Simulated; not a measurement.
**LuN: relaxation of cell and atoms**

The calculation used an electronic-structure code, DFT, PBE, PAW with the program's default frozen-core files, scalar-relativistic.

Command: `dft run input.yaml --threads 1 --pin off --max-ram 2048MiB --backend cpu --events-out ev --progress --plain --runs-dir out` The run took 12 s on 1 thread of Intel(R) Xeon(R) Platinum 8488C (Sapphire Rapids) (shared host).

```yaml
crystal:
  lattice:
    - [0.0, 2.2691048422, 2.2691048422]
    - [2.2691048422, 0.0, 2.2691048422]
    - [2.2691048422, 2.2691048422, 0.0]
  atoms:
    - { symbol: Lu, position: [0.0, 0.0, 0.0] }
    - { symbol: "N", position: [0.5, 0.5, 0.5] }
kpoints:
  mp_grid: { grid: [12, 12, 12] }
scf:
  occupations: { method: fermi_dirac, width: 0.05 }
hamiltonian:
  xc: pbe
  pseudopotentials: { kind: paw }
output:
  forces: true
  stress: true
relax:
  f_tol: 0.005
  max_steps: 80
  cell: {}
```

No spin–orbit coupling, which matters for the heavy atoms here.

The cell is built from the rocksalt type as a first guess.

The cutoff is 420 eV; energies and pressures of the walk include the program's estimate of the Pulay term.

Each frame lists the cell vectors (Å), then Cartesian positions (Å); symmetry keeps all forces zero. Free energies count from the first step, -15119.6213 eV.

The walk took 7 evaluations in all; steps that aren't listed are left out.

Step 1: E = 0.0 meV, P = 32.85 GPa

```
cell 0.0000 2.2691 2.2691 2.2691 0.0000 2.2691 2.2691 2.2691 0.0000
Lu    0.0000    0.0000    0.0000
N     2.2691    2.2691    2.2691
```

Step 3: E = -310.7 meV, P = -0.09 GPa

```
cell 0.0000 2.3780 2.3780 2.3780 0.0000 2.3780 2.3780 2.3780 0.0000
Lu    0.0000    0.0000    0.0000
N     2.3780    2.3780    2.3780
```

Step 4: E = -310.8 meV, P = 0.00 GPa

```
cell 0.0000 2.3776 2.3776 2.3776 0.0000 2.3776 2.3776 2.3776 0.0000
Lu    0.0000    0.0000    0.0000
N     2.3776    2.3776    2.3776
```

Step 5: E = -329.0 meV, P = 0.73 GPa (the cell of the step before, solved again on a basis chosen afresh, hence the jump)

(1) How does the relaxation end?

Results:

(1) It converges, with a = 4.762 Å, b = 4.762 Å, c = 4.762 Å, α = 90.00°, β = 90.00°, γ = 90.00° (conventional cell, space group Fm-3m). The last solve (on a basis chosen afresh for the final cell, so its energy is not quite comparable) gives E = -329.3 meV, P = 0.03 GPa:
```
cell 0.0000 2.3808 2.3808 2.3808 0.0000 2.3808 2.3808 2.3808 0.0000
Lu    0.0000    0.0000    0.0000
N     2.3808    2.3808    2.3808
```
